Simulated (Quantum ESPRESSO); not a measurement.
Runs of Quantum ESPRESSO 7.5 on TiSe. The structure is tetragonal, space group P4_2/mmc (No. 131). The conventional cell has a = 4.563 Å, b = 4.563 Å, c = 5.681 Å, α = 90.00°, β = 90.00°, γ = 90.00°. Ti (site symmetry mmm) has 4 Se at 2.69 Å as nearest neighbours. Se (site symmetry -4m2) is surrounded by 4 Ti at 2.69 Å and 2 Se at 2.84 Å. The cell comes from a database or a generator and needn't be the stable form of this composition.

```tsv
level	form of the LDA correlation	gap on the mesh (eV)	pressure (GPa)	moment (μB)
PW91+U	-	none	2.5	4.54
revPBE+U	-	none	3.8	4.61
RPBE+U	-	none	(a)	4.60
PBEsol+U	-	none	(b)	4.54
LDA+U	PZ81	none	-1.7	4.54
```

Alike in all rows: task single point; potentials or basis unnamed-code NC SR PBE; spin collinear, ferromagnetic start; Ti d U = 3 eV; cell as given; k mesh 4 × 4 × 3; cutoff (eV) 1170; smearing gaussian 0.05 eV; the mesh is coarse, so values aren't converged.

Task: Fill in the values left out.

Result: (a) 4.2; (b) 0.2.

Caveats: all runs use coarse meshes; the potentials were made for another functional, which shifts forces and pressure.

A k mesh can miss the band edges, and the runs leave out spin-orbit coupling on Se.

A gap of «none» marks a metal or a gap under the smearing width.

Runs at the PBE level aren't shown here.

Wall time of the runs with 4 atoms in the input: PBEsol+U single point, 2.4 min; revPBE+U single point, 2.4 min; RPBE+U single point, 2.6 min; LDA+U single point, 2.8 min; PW91+U single point, 2.9 min. They ran on 2 MPI ranks of Arm Neoverse V1. This isn't a like-for-like benchmark. The hosts were shared with other jobs, which can slow a run.
